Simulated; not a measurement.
Computed with DFT PBE, scalar-relativistic, plane waves, PAW. All cells share a 420 eV cutoff and Γ-centred k meshes spaced at most about 0.3 Å⁻¹ (about 0.25 or finer for metals, 2π included). No spin polarisation.

Temperature and zero-point effects are left out.

Problem. Order these relaxed structures of Ge4I by energy, lowest first, with the energy over the lowest of them.
A.

Space group C2/m (No. 12). a = 5.492 Å, b = 3.563 Å, c = 13.040 Å, α = 90.00°, β = 94.99°, γ = 90.00°
```csv
atom,site,symmetry,x,y,z
Ge,4i,m,0.5182,0.0000,0.7225
Ge,4i,m,0.8448,0.0000,0.5781
I,2a,2/m,0.0000,0.0000,0.0000
```

B.

Space group R-3m:H (No. 166). a = 5.651 Å, b = 5.651 Å, c = 17.119 Å, α = 90.00°, β = 90.00°, γ = 120.00°
| atom | site | symmetry | x | y | z |
| --- | --- | --- | --- | --- | --- |
| Ge | 9d | .2/m | 0.8333 | 0.6667 | 0.1667 |
| Ge | 3b | -3m | 0.3333 | 0.6667 | 0.1667 |
| I | 3a | -3m | 0.0000 | 0.0000 | 0.0000 |

C.

Space group P4/mmm (No. 123). a = 6.071 Å, b = 6.071 Å, c = 5.934 Å, α = 90.00°, β = 90.00°, γ = 90.00°
| atom | site | symmetry | x | y | z |
| --- | --- | --- | --- | --- | --- |
| Ge | 4n | m2m. | 0.2099 | 0.5000 | 0.0000 |
| I | 1d | 4/mmm | 0.5000 | 0.5000 | 0.5000 |

Solution. A (0 meV/atom), B (44 meV/atom), C (142 meV/atom). Counting Ge atoms around I (those within 1.25 times the shortest such distance or 1.15 times the sum of covalent radii; a plus sign parts nearer from farther groups; the shortest distance is added where it exceeds 1.18 times the sum of covalent radii): A has I 6+2 from 4.0 Å; B has I 6 from 3.3 Å; C has I 8 from 3.5 Å. C holds Ge–Ge nets (shortest 2.49 Å) (bonds between like non-metal atoms; other contacts aren't counted). All come from invented guesses. The lowest form computed isn't among them: it has space group Imm2 (No. 44), 27.0 Å³/atom and lies 216 meV/atom below the best shown. Even the lowest of the cells shown lies +0.37 eV/atom against the elements.

Weakly bound directions are ill-defined at this level, which has no dispersion term (C2/m), and this can change margins and order among such cells. Spin–orbit coupling, which can matter for I, is left out. Cells relaxed within their symmetry can be saddle points. Some structure types and database cells were kept out of the candidates from the start, so a known form may be missing.
